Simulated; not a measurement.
Zn2SeS, ordered on the zincblende lattice (P-4m2) with 4 atoms a cell (r2SCAN geometry), in the program:

Space group P-4m2 (No. 115). a = 3.909 Å, b = 3.909 Å, c = 5.523 Å, α = 90.00°, β = 90.00°, γ = 90.00°
```csv
atom,site,symmetry,x,y,z
S,1a,-4m2,0.0000,0.0000,0.0000
Zn,2g,2mm.,0.0000,0.5000,0.7629
Se,1c,-4m2,0.5000,0.5000,0.5000
```

G0W0@r2SCAN with 317 empty bands, a screening cutoff of 140 eV and a 4×4×2 mesh (PAW, contour deformation) gives 2.965 eV over the mesh points, from an r2SCAN gap of 2.164 eV; it sums over 340 bands with 319 plane waves in the screening and a wave cutoff of 500 eV. G0W0 values are finite-basis, finite-mesh values. All values are calculated for a non-magnetic cell, which may be hypothetical.

Question: Estimate the gap with starting point LDA.

Answer: 2.527 eV (-0.438 eV), from a Kohn-Sham gap of 1.362 eV.

Question: Estimate the gap with starting point PBE.

Answer: 2.667 eV (-0.298 eV), from a Kohn-Sham gap of 1.610 eV.

Question: Estimate the gap with starting point HSE06.

Answer: 3.268 eV (+0.303 eV), from a Kohn-Sham gap of 2.773 eV.

Question: Estimate the gap with mesh 6×6×4, empty bands 137, screening cutoff 80 eV.

Answer: 3.051 eV (+0.086 eV), from a Kohn-Sham gap of 2.168 eV.

Spin-orbit coupling is left out.

With a shallow d shell on the cation, G0W0 converges slowly in bands and cutoff, so these values are in doubt.

Timing: 5 timed runs behind this (inputs of 4 atoms) needed 2.9 to 5.5 min of wall time each (median 3 min), on 2 threads of Arm Neoverse V1. Launch command: `dft run input.yaml --threads 2 --pin off --max-ram 3686MiB --backend cpu --events-out ev --progress --plain --runs-dir out`. The hosts were shared with other jobs. The program was a development build.
